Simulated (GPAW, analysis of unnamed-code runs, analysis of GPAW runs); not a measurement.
# Reproducing a measured local vibrational mode: N-H pair in ZnO (GPAW)

How near does this set-up come to the measured local vibrational mode? Subject: N-H pair in ZnO. Set-up: PBE, plane waves 500 eV, 32-site cell, PBE lattice, k: the zone centre alone, charge +1. The model is a cell of 32 host atoms with N put on another atom's site and H put in between. The frequencies come from force constants among the defect atom and its neighbours, with the masses of the isotopes named.

**The experiment.** N-H stretch, 1H: 3150.6 cm⁻¹, by FTIR absorption (quoted in “Hydrogen-related defects in hydrothermally grown ZnO studied by Fourier Transform Infrared Spectroscopy”, 2010, Halvard Haug, quoting earlier work (2007)). N-D stretch, 2H: 2339.7 cm⁻¹, by FTIR absorption (quoted in “Hydrogen-related defects in hydrothermally grown ZnO studied by Fourier Transform Infrared Spectroscopy”, 2010, Halvard Haug, quoting earlier work (2007)).

Calculated with GPAW 26.7.0; GPAW plane-wave PAW DFT, PBE; relaxation of all atoms of a defect supercell.

## Step 1: The starting structure

The cell holds 33 atoms: 16 Zn, 15 O, 1 N and 1 H. Its edges and angles: a = 6.533 Å, b = 6.533 Å, c = 10.541 Å, α = 90.0°, β = 90.0°, γ = 120.0°. It derives from ZnO (space group P6_3mc). Nearest the centre at fractional (0.753, 0.377, 0.424): H33 at 0.51 Å, N20 at 0.51 Å, Zn22 at 1.86 Å, Zn30 at 1.88 Å, Zn17 at 1.92 Å, Zn6 at 2.50 Å, O4 at 2.84 Å, O12 at 2.84 Å. The cell carries charge +1.

The host's primitive cell comes from a first run (GPAW plane-wave PAW DFT, PBE; relaxation of cell and atoms of a defect-free cell): vectors of 3.266, 3.266 and 5.271 Å. That is 12.18 Å³ an atom, 2.3 % over the diffraction cell's volume. The supercell is built on it.

## Step 2: Relaxation, charge +1

Every later number rests on the structure around the defect, so the atoms are relaxed at the host's lattice first.

File run.py:

```python
import numpy as np
from ase.io import read, write
from ase.parallel import parprint, world
from gpaw import GPAW, PW
from ase.optimize import BFGS

atoms = read('POSCAR')
magmoms = np.zeros(len(atoms))
magmoms[[19, 32, 21, 29]] = 1 / 4
atoms.set_initial_magnetic_moments(magmoms)
calc = GPAW(mode=PW(500),
            xc='PBE',
            kpts={'size': (1, 1, 1), 'gamma': True},
            charge=1,
            occupations={'name': 'fermi-dirac', 'width': 0.01, 'fixmagmom': True},
            nbands=152,
            convergence={'density': 1e-05, 'forces': 0.001},
            maxiter=150,
            symmetry='off',
            txt='gpaw.txt')
atoms.calc = calc
opt = BFGS(atoms, trajectory='relax.traj', logfile='-')
done = opt.run(fmax=0.01, steps=80)
parprint('Converged:', done)
energy = atoms.get_potential_energy()
forces = atoms.get_forces()
parprint(f'Energy: {energy:.6f} eV, largest force {np.linalg.norm(forces, axis=1).max():.4f} eV/A')
calc.write('gs.gpw')
write('final.xyz', atoms)
parprint('Moments:', atoms.get_magnetic_moments().round(3))
for s in range(calc.get_number_of_spins()):
    parprint('Levels (eV), spin', s, calc.get_eigenvalues(kpt=0, spin=s)[-16:].round(3))
```

File POSCAR:

```
Zn O  Zn O  Zn O  Zn O  Zn O  N  Zn O  Zn O  Zn O  H 
 1.0000000000000000
     6.5329230732243202    0.0000000000000000    0.0000000000000000
    -3.2664615366121601    5.6575942071271372   -0.0000000039885051
     0.0000000000000000   -0.0000000073719128   10.5410797372057701
 Zn  O   Zn  O   Zn  O   Zn  O   Zn  O   N   Zn  O   Zn  O   Zn  O   H  
   2   2   2   2   2   2   2   2   2   1   1   2   2   2   2   2   2   1
Direct
  0.1684697235756018  0.3327915692763245  0.2485820018775749
  0.3345190264749981  0.1645938219237011 -0.0007396381465583
  0.3326650844023448  0.1633319325332754  0.1894575886881028
  0.1637742979706388  0.3333387006188930  0.4388631791535266
  0.1654038608648011  0.3351624595190519  0.7490410728242970
  0.3355047765994544  0.1658741934041643  0.5008892316588255
  0.3331810715175104  0.1644139532402895  0.6881514718229168
  0.1656321904397254  0.3310861190136337  0.9409465714569420
  0.1698006889340740  0.8340613360334713  0.2506549201573930
  0.3367879366095189  0.6683791456554421  0.0003433820609344
  0.3335681976879771  0.6698438510938096  0.1894849880936490
  0.1638017878757314  0.8310161318727712  0.4404514763868095
  0.1640433686485556  0.8338793015194851  0.7504881768316511
  0.3325698964041837  0.6672080221820764  0.5017081774614165
  0.3301153454729180  0.6638056755884354  0.6895431401352647
  0.1671155371486487  0.8327689707205782  0.9412980561172692
  0.6663329356204926  0.3341912648916021  0.2481669962952545
  0.8348671677921198  0.1675777680206691 -0.0017598591577584
  0.8361243102223197  0.1685576393786549  0.1883536625316993
  0.6673678415197696  0.3307940353988958  0.4389701443718383
  0.6690024327676521  0.3357629303862435  0.7511393973772206
  0.8317194962857268  0.1683655084428058  0.5006050139565414
  0.8311106565547832  0.1633456363568132  0.6889425833752080
  0.6634712386337013  0.3305356752588472  0.9391395915298063
  0.6701164187935140  0.8355075231228716  0.2502621208272169
  0.8330781896934231  0.6635196312260712 -0.0003490399050315
  0.8306997779841356  0.6646324788760259  0.1906618280692957
  0.6647236396616725  0.8338077313884891  0.4381733854773522
  0.6690422655958909  0.8322557631438785  0.7499614833545318
  0.8361981523492680  0.6674435901431819  0.5009802761887474
  0.8361571693735259  0.6677240358585411  0.6906018543621194
  0.6679187746183120  0.8315202268436767  0.9404127679227268
  0.8390073120251912  0.4222077822128996  0.4086238507492232
```

On the command line:

```console
> OMP_NUM_THREADS=1 mpirun -n 4 gpaw python run.py > stdout
```

The program printed:

```text
__  _  _
 | _ |_)|_||  |
 |__||  | ||/\| - 26.7.0

Input parameters:
  mode=PW(ecut=500.0),
  charge=1,
  convergence={'density': 1e-05, 'forces': 0.001},
  kpts=MonkhorstPack(size=(1, 1, 1), gamma=True),
  maxiter=150,
  nbands=152,
  occupations=Occupations(name='fermi-dirac', width=0.01, fixmagmom=True),
  symmetry=Symmetry(point_group=False, time_reversal=False),
  xc=XC(name='PBE')

Diagonalizing LCAO Hamiltonian
Converting LCAO to pw mode

          O       O

          ZnO     ZnO

            Zn      Zn
               O       O
          O  Zn   O  Zn

            O  Zn   N HZn
          Zn      Zn
            Zn      Zn

             ZnO     ZnO

               Zn      Zn

Atoms  # Å, Bohr magnetons
|    | symbol |         x |        y |         z |    initial magnetic moments |
|----|--------|-----------|----------|-----------|-----------------------------|
|  0 |     Zn |  0.013549 | 1.882800 |  2.620323 | ( 0.0000,  0.0000,  0.0000) |
|  1 |     Zn |  1.647748 | 0.931205 | -0.007797 | ( 0.0000,  0.0000,  0.0000) |
|  2 |      O |  1.639758 | 0.924066 |  1.997088 | ( 0.0000,  0.0000,  0.0000) |
|  3 |      O | -0.018913 | 1.885895 |  4.626092 | ( 0.0000,  0.0000,  0.0000) |
|  4 |     Zn | -0.014225 | 1.896213 |  7.895702 | ( 0.0000,  0.0000,  0.0000) |
|  5 |     Zn |  1.650005 | 0.938449 |  5.279913 | ( 0.0000,  0.0000,  0.0000) |
|  6 |      O |  1.639594 | 0.930187 |  7.253860 | ( 0.0000,  0.0000,  0.0000) |
|  7 |      O |  0.000582 | 1.873151 |  9.918593 | ( 0.0000,  0.0000,  0.0000) |
|  8 |     Zn | -1.615134 | 4.718781 |  2.642173 | ( 0.0000,  0.0000,  0.0000) |
|  9 |     Zn |  0.016975 | 3.781418 |  0.003620 | ( 0.0000,  0.0000,  0.0000) |
| 10 |      O | -0.008844 | 3.789705 |  1.997376 | ( 0.0000,  0.0000,  0.0000) |
| 11 |      O | -1.644378 | 4.701552 |  4.642834 | ( 0.0000,  0.0000,  0.0000) |
| 12 |     Zn | -1.652152 | 4.717751 |  7.910956 | ( 0.0000,  0.0000,  0.0000) |
| 13 |     Zn | -0.006756 | 3.774792 |  5.288546 | ( 0.0000,  0.0000,  0.0000) |
| 14 |      O | -0.011678 | 3.755543 |  7.268529 | ( 0.0000,  0.0000,  0.0000) |
| 15 |      O | -1.628455 | 4.711469 |  9.922298 | ( 0.0000,  0.0000,  0.0000) |
| 16 |     Zn |  3.261479 | 1.890719 |  2.615948 | ( 0.0000,  0.0000,  0.0000) |
| 17 |     Zn |  4.906737 | 0.948087 | -0.018551 | ( 0.0000,  0.0000,  0.0000) |
| 18 |      O |  4.911749 | 0.953631 |  1.985451 | ( 0.0000,  0.0000,  0.0000) |
| 19 |      N |  3.279337 | 1.871498 |  4.627219 | ( 0.0000,  0.0000,  0.2500) |
| 20 |     Zn |  3.273785 | 1.899610 |  7.917820 | ( 0.0000,  0.0000,  0.0000) |
| 21 |     Zn |  4.883600 | 0.952544 |  5.276917 | ( 0.0000,  0.0000,  0.2500) |
| 22 |      O |  4.896020 | 0.924143 |  7.262199 | ( 0.0000,  0.0000,  0.0000) |
| 23 |      O |  3.254724 | 1.870037 |  9.899545 | ( 0.0000,  0.0000,  0.0000) |
| 24 |     Zn |  1.648666 | 4.726963 |  2.638033 | ( 0.0000,  0.0000,  0.0000) |
| 25 |     Zn |  3.275074 | 3.753925 | -0.003679 | ( 0.0000,  0.0000,  0.0000) |
| 26 |      O |  3.255901 | 3.760221 |  2.009782 | ( 0.0000,  0.0000,  0.0000) |
| 27 |      O |  1.618988 | 4.717346 |  4.618821 | ( 0.0000,  0.0000,  0.0000) |
| 28 |     Zn |  1.652270 | 4.708565 |  7.905404 | ( 0.0000,  0.0000,  0.0000) |
| 29 |     Zn |  3.282639 | 3.776125 |  5.280873 | ( 0.0000,  0.0000,  0.2500) |
| 30 |      O |  3.281456 | 3.777712 |  7.279689 | ( 0.0000,  0.0000,  0.0000) |
| 31 |      O |  1.647333 | 4.704404 |  9.912966 | ( 0.0000,  0.0000,  0.0000) |
| 32 |      H |  4.102045 | 2.388680 |  4.307337 | ( 0.0000,  0.0000,  0.2500) |

Unit cell  # Å
| periodic |         x |         y |         z |   lengths |     angles |
|----------|-----------|-----------|-----------|-----------|------------|
|      yes |  6.532923 |  0.000000 |  0.000000 |  6.532923 |  90.000000 |
|      yes | -3.266462 |  5.657594 | -0.000000 |  6.532851 |  90.000000 |
|      yes |  0.000000 | -0.000000 | 10.541080 | 10.541080 | 120.000365 |

Number of symmetries: 1
Symmetry operations  # r_c * U_cc + t_c -> r_c
|   | kind |            matrix            |
|---|------|------------------------------|
| 0 |  E   |  1, 0, 0,  0, 1, 0,  0, 0, 1 |

BZ-sampling:
  Number of BZ points: 1
  Number of IBZ points: 1

  Monkhorst-Pack size: [1, 1, 1]
  Monkhorst-Pack shift: [0, 0, 0]

K-points  # in reciprocal-cell coordinates
|   |                                coordinates |     weight |
|---|--------------------------------------------|------------|
| 0 | (  0.00000000,   0.00000000,   0.00000000) | 1.00000000 |

Plane wave coefficients: 4949
Cutoff: 500.0 eV

Spin-components: 2 (collinear spins)
Bands:           152
Projectors:      179
Spin-degeneracy: 1
Datatype:        float64

Density:
  Valence electrons: 288.0
  Components: 2
  Grid points: [35 35 56]
  Charge: 1.0  # |e|

Potential:
  Grid points: [35 35 56]

species:
  Zn:
    name:    Zinc
    Z:       30.0
    valence: 12
    core:    18
    charge:  0.0  # [|e|]
    compensation charges:
      type: gauss
      rc: 0.37  # [Å]
      lmax: 2
    cutoffs:
      filter: 2.14  # [Å]
      core: 2.28  # [Å]
    projectors
    | kind |    occ | energy [eV] | rcut [Å] |
    |------|--------|-------------|----------|
    |   4s |  2.000 |      -5.977 |    1.286 |
    |   4p |  0.000 |      -1.117 |    1.270 |
    |   3d | 10.000 |     -10.142 |    1.180 |
    |    s |        |      21.234 |    1.286 |
    |    p |        |      26.095 |    1.270 |
    |    d |        |      17.070 |    1.180 |

    Using partial waves for Zn as LCAO basis

  O:
    name:    Oxygen
    Z:       8.0
    valence: 6
    core:    2
    charge:  0.0  # [|e|]
    compensation charges:
      type: gauss
      rc: 0.21  # [Å]
      lmax: 2
    cutoffs:
      filter: 1.17  # [Å]
      core: 0.83  # [Å]
    projectors
    | kind |    occ | energy [eV] | rcut [Å] |
    |------|--------|-------------|----------|
    |   2s |  2.000 |     -23.961 |    0.688 |
    |   2p |  4.000 |      -9.029 |    0.598 |
    |    s |        |       3.251 |    0.688 |
    |    p |        |      18.182 |    0.598 |
    |    d |        |       0.000 |    0.619 |

    Using partial waves for O as LCAO basis

  N:
    name:    Nitrogen
    Z:       7.0
    valence: 5
    core:    2
    charge:  0.0  # [|e|]
    compensation charges:
      type: gauss
      rc: 0.18  # [Å]
      lmax: 2
    cutoffs:
      filter: 1.11  # [Å]
      core: 0.96  # [Å]
    projectors
    | kind |    occ | energy [eV] | rcut [Å] |
    |------|--------|-------------|----------|
    |   2s |  2.000 |     -18.583 |    0.603 |
[...]
Maximum error relative to the maximum force is below inf
- Maximum [total energy] change in last 3 cyles: 0.0005 eV / valence electron
- Maximum integral of absolute [eigenst]ate change: 4e-08 eV^2 / valence electron
maximum number of iterations: 150

SCF iterations
|iter     | |      energy | eigst |  dens |force |  magmom |
|---------|-|-------------|-------|-------|------|---------|
|iter:   1| | -142.257603c| -3.68 |       |      |  +1.0000|
[...]
|iter:   4| | -142.257584c| -5.79 | -4.35 |      |  +1.0000|
|iter:   5| | -142.257583c| -6.10 | -4.49 |      |  +1.0000|
|iter:   6| | -142.257583c| -6.37 | -4.66 |      |  +1.0000|
|iter:   7| | -142.257583c| -6.80 | -5.02c|      |  +1.0000|
|iter:   8| | -142.257583c| -7.13 | -5.18c|      |  +1.0000|
|iter:   9| | -142.257583c| -7.77c| -5.44c|-2.00 |  +1.0000|
|iter:  10| | -142.257583c| -8.20c| -5.94c|-3.80c|  +1.0000|

Converged in 10 steps
SCF loop duration: 14.004 s (1.400 s/step)
Energy contributions relative to reference atoms: (reference = -813888.222630)

Energy contributions:
  Kinetic:         237.977754
  Coulomb:        -199.446461
  Zero:              0.088059
  External:          0.000000
  Xc:             -180.876758
  Entropy:          -0.000354
  Spinorbit:         0.000000
  ----------------------------
  Free energy:    -142.257760
  Extrapolated:   -142.257583

dipole moment: (1.955616, 1.980509, 56.018478)  # |e|*Ang

Total magnetic moment: (0.000000, 0.000000, 1.000000)

Local magnetic moments
|        x |        y |         z |
|----------|----------|-----------|
[...]
Fermi levels: 4.367, 4.003
Eigenvalues  # (at kpt = [0.000, 0.000, 0.000])
| band index |      eig [eV] | occ [0-1] |      eig [eV] | occ [0-1] |
|------------|---------------|-----------|---------------|-----------|
[...]
|        ... |               |           |               |           |
[...]
Gap: 0.573 eV
Transition (v -> c):
  (s=1, k=0, n=143, [0.00, 0.00, 0.00]) -> (s=0, k=0, n=144, [0.00, 0.00, 0.00])
No difference between direct/indirect transitions

Forces  # eV/Ang
|        x |        y |        z |
|----------|----------|----------|
[...]
O       O

          ZnO     ZnO
                     O
            Zn      Zn
                O      O
          O  Zn   O  Zn

            O   Zn   N Zn
          Zn      Zn
            Zn       O
                    Zn
             ZnO     ZnO

               Zn      Zn

Atoms  # Å, Bohr magnetons
|    | symbol |         x |        y |         z |    initial magnetic moments |
|----|--------|-----------|----------|-----------|-----------------------------|
[...]
| 15 |      O | -1.635779 | 4.713861 |  9.871040 | ( 0.0000,  0.0000,  0.0173) |
| 16 |     Zn |  3.180044 | 1.832050 |  2.517567 | ( 0.0000,  0.0000,  0.0125) |
| 17 |     Zn |  4.912553 | 0.924714 | -0.011207 | ( 0.0000,  0.0000,  0.0100) |
| 18 |      O |  4.875772 | 0.902522 |  1.955974 | ( 0.0000,  0.0000,  0.0327) |
| 19 |      N |  3.520546 | 2.029857 |  4.490253 | ( 0.0000,  0.0000,  0.0795) |
| 20 |     Zn |  3.322404 | 1.913844 |  7.956318 | ( 0.0000,  0.0000,  0.0103) |
| 21 |     Zn |  4.914983 | 0.846247 |  5.380346 | ( 0.0000,  0.0000,  0.0339) |
| 22 |      O |  4.938295 | 0.910534 |  7.326790 | ( 0.0000,  0.0000,  0.0288) |
| 23 |      O |  3.271698 | 1.884373 |  9.921185 | ( 0.0000,  0.0000,  0.0211) |
| 24 |     Zn |  1.595358 | 4.689283 |  2.628657 | ( 0.0000,  0.0000,  0.0106) |
| 25 |     Zn |  3.259599 | 3.784702 | -0.011450 | ( 0.0000,  0.0000,  0.0100) |
| 26 |      O |  3.222029 | 3.765466 |  1.955990 | ( 0.0000,  0.0000,  0.0327) |
| 27 |      O |  1.570474 | 4.676061 |  4.625228 | ( 0.0000,  0.0000,  0.0597) |
| 28 |     Zn |  1.592255 | 4.688080 |  7.982768 | ( 0.0000,  0.0000,  0.0109) |
| 29 |     Zn |  3.190871 | 3.828892 |  5.381725 | ( 0.0000,  0.0000,  0.0338) |
| 30 |      O |  3.259600 | 3.814537 |  7.327571 | ( 0.0000,  0.0000,  0.0288) |
| 31 |      O |  1.584883 | 4.682808 |  9.940478 | ( 0.0000,  0.0000,  0.0246) |
| 32 |      H |  4.358942 | 2.517406 |  4.151280 | ( 0.0000,  0.0000, -0.0011) |

Unit cell  # Å
| periodic |         x |         y |         z |   lengths |     angles |
|----------|-----------|-----------|-----------|-----------|------------|
|      yes |  6.532923 |  0.000000 |  0.000000 |  6.532923 |  90.000000 |
|      yes | -3.266462 |  5.657594 | -0.000000 |  6.532851 |  90.000000 |
|      yes |  0.000000 | -0.000000 | 10.541080 | 10.541080 | 120.000365 |

Initialization done in: 0.753 s

convergence criteria:
- Maximum integral of absolute [dens]ity change: 1e-05 electrons / valence electron
- Maximum change in the atomic [forces] across last 2 cycles: 0.001 eV/Ang OR
Maximum error relative to the maximum force is below inf
- Maximum [total energy] change in last 3 cyles: 0.0005 eV / valence electron
- Maximum integral of absolute [eigenst]ate change: 4e-08 eV^2 / valence electron
maximum number of iterations: 150

SCF iterations
|iter     | |      energy | eigst |  dens |force |  magmom |
|---------|-|-------------|-------|-------|------|---------|
|iter:   1| | -142.257638c| -4.02 |       |      |  +1.0000|
|iter:   2| | -142.257632c| -5.21 | -4.10 |      |  +1.0000|
|iter:   3| | -142.257626c| -5.72 | -4.34 |      |  +1.0000|
|iter:   4| | -142.257624c| -6.05 | -4.46 |      |  +1.0000|
|iter:   5| | -142.257623c| -6.44 | -4.65 |      |  +1.0000|
|iter:   6| | -142.257623c| -6.68 | -4.80 |      |  +1.0000|
|iter:   7| | -142.257623c| -7.15 | -5.18c|      |  +1.0000|
|iter:   8| | -142.257623c| -7.63c| -5.30c|-2.09 |  +1.0000|
|iter:   9| | -142.257623c| -8.02c| -5.63c|-3.29c|  +1.0000|

Converged in 9 steps
SCF loop duration: 12.499 s (1.389 s/step)
Energy contributions relative to reference atoms: (reference = -813888.222630)

Energy contributions:
  Kinetic:         237.965330
  Coulomb:        -199.435075
  Zero:              0.088099
  External:          0.000000
  Xc:             -180.875800
  Entropy:          -0.000354
  Spinorbit:         0.000000
  ----------------------------
  Free energy:    -142.257800
  Extrapolated:   -142.257623

dipole moment: (1.957674, 1.980583, 56.011450)  # |e|*Ang

Total magnetic moment: (0.000000, 0.000000, 1.000000)

Local magnetic moments
|        x |        y |         z |
|----------|----------|-----------|
[...]
Fermi levels: 4.367, 4.003
Eigenvalues  # (at kpt = [0.000, 0.000, 0.000])
| band index |      eig [eV] | occ [0-1] |      eig [eV] | occ [0-1] |
|------------|---------------|-----------|---------------|-----------|
[...]
|        ... |               |           |               |           |
[...]
|        144 |         4.636 |     0.000 |         4.654 |     0.000 |
|        145 |         7.243 |     0.000 |         7.263 |     0.000 |
|        146 |         7.308 |     0.000 |         7.327 |     0.000 |
|        147 |         8.696 |     0.000 |         8.710 |     0.000 |
|        148 |         9.032 |     0.000 |         9.043 |     0.000 |
|        149 |         9.309 |     0.000 |         9.313 |     0.000 |
|        150 |         9.340 |     0.000 |         9.351 |     0.000 |
|        151 |         9.397 |     0.000 |         9.413 |     0.000 |

Gap: 0.573 eV
Transition (v -> c):
  (s=1, k=0, n=143, [0.00, 0.00, 0.00]) -> (s=0, k=0, n=144, [0.00, 0.00, 0.00])
No difference between direct/indirect transitions

Forces  # eV/Ang
|        x |        y |        z |
|----------|----------|----------|
[...]
|  0.00401 | -0.00181 | -0.00041 |  # Zn  25
|  0.00184 |  0.00239 | -0.00448 |  # O   26
|  0.00015 |  0.00033 |  0.00484 |  # O   27
| -0.00295 | -0.00121 | -0.00029 |  # Zn  28
|  0.00030 |  0.00673 |  0.00272 |  # Zn  29
| -0.00301 |  0.00240 | -0.00865 |  # O   30
| -0.00032 |  0.00170 |  0.00582 |  # O   31
|  0.00690 |  0.00106 |  0.00024 |  # H   32

# Writing to gs.gpw (mode='')
```

Run time: 12 min. Hardware: 4 MPI ranks of Arm Neoverse V2, shared host; peak memory 1.3 GiB; 46 min of CPU time.

The run converged, but on settings that a careful run would not use, so its numbers are not the defect's.

[end of part 1 of 2]

[Logs are printed without paths, hosts, clocks, repeated set-up lines and the standing remarks that a program may print on its own settings, such as how far it seeks lower states.]

[Hosts, paths, dates, database ids (printed as entryN), source tags and the programs' standing remarks are cut or masked in the printed files.]

[For some hosts the program warned that the k-mesh of the response run may be too coarse for force constants and the static dielectric constant; such warnings are not shown here.]
